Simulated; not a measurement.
Polymorphs and borrowed structures of SrPb₃Se₄

SrPb₃Se₄ was placed in 5 structures, borrowed from other compounds or built from prototypes, and relaxed with PBEsol and then r2SCAN+rVV10 in a PAW code, symmetry kept. Energies are static, from a final single point; gaps are the least over its mesh and special points. All cells are spin-unpolarised, without nuclear motion, and some may be hypothetical.

```
                  start  ends in  volume (Å³/atom)  energy, r2SCAN+rVV10 (meV/atom)  gap, r2SCAN+rVV10 (eV)    shaken (PBEsol)
  VCu3S4 type (No. 215)    P-43m             45.01                              568                    0.88      falls 473 meV
CdHg3Te4 type (No. 215)    P-43m             39.75                              329                    0.97      falls 210 meV
 NbTl3S4 type (No. 217)    Im-3m             26.34                              224                   metal      falls 188 meV
  CaCd3O4 type (No. 65)     Cmmm             29.42                               13                    0.94  returns (8 atoms)
 BaSr3O4 type (No. 221)    Pm-3m             29.38                                0                    0.70  returns (8 atoms)
```
Energies count from the lowest cell; the last column tells what a randomly displaced small cell does when relaxed without symmetry, which tests only the distortions that fit it.

Of the symmetric cells the lowest is the one started from BaSr3O4 type (No. 221), which ends in Pm-3m (No. 221), 13 meV an atom below the next (CaCd3O4 type (No. 65)). With PBEsol some shaken cells land within 15 meV an atom of the lowest symmetric one. Other structures, not tried here, could lie lower.

The cells shaken are PBEsol's, whose volumes can differ from those tabled by ten per cent. The falls are PBEsol's, in meV an atom on the shaken cell's own mesh; a cell that falls isn't a minimum, and its place in the table may change once it distorts.

The cells in order of energy (the first three):
- BaSr3O4 type (No. 221): Pm-3m, 29.38 Å³ an atom. Sr has 6 Se at 3.09 Å; Pb has 6 Se at 3.09 Å; Se has 2 Sr at 3.09 Å and 4 Pb at 3.09 Å; Se has 6 Pb at 3.09 Å.
- CaCd3O4 type (No. 65): Cmmm, 29.42 Å³ an atom. Sr is surrounded by 6 Se at 3.09 Å; Pb is surrounded by 6 Se at 3.09 Å; Se is surrounded by 5 Pb at 3.09 Å and 1 Sr at 3.09 Å; Se is surrounded by 4 Pb at 3.09 Å and 2 Sr at 3.09 Å.
- NbTl3S4 type (No. 217): Im-3m, 26.34 Å³ an atom. Sr has 8 Se at 3.25 Å; Pb has 8 Se at 3.25 Å; Se has 2 Sr at 3.25 Å and 6 Pb at 3.25 Å.

The lowest symmetric cell:
```xyz
8
Lattice="6.1714 0.0000 0.0000 0.0000 6.1714 0.0000 0.0000 0.0000 6.1714" Properties=species:S:1:pos:R:3 pbc="T T T"
Sr    3.0857    3.0857    3.0857
Pb    3.0857    0.0000    0.0000
Pb    0.0000    3.0857    0.0000
Pb    0.0000    0.0000    3.0857
Se    0.0000    3.0857    3.0857
Se    3.0857    0.0000    3.0857
Se    3.0857    3.0857    0.0000
Se    0.0000    0.0000    0.0000
```

Spin-orbit coupling is left out; in compounds of Pb, Bi, Tl or Hg it can lower a gap by up to about 1 eV, split its edges or invert the bands.

Wall time of the runs with 8 atoms in the input: r2SCAN+rVV10 single point (5 runs), 15 to 24 s each; PBEsol relaxation (10 runs), 16 s to 9.8 min each; r2SCAN+rVV10 relaxation (5 runs), 33 to 67 s each. They ran on 4 threads of Arm Neoverse V1 or Arm Neoverse V2. Launch command: `dft run input.yaml --threads 4 --pin off --max-ram 4608MiB --backend cpu --events-out ev --progress --plain --runs-dir out`. This isn't a like-for-like benchmark. The hosts were shared with other jobs. The program was a development build.
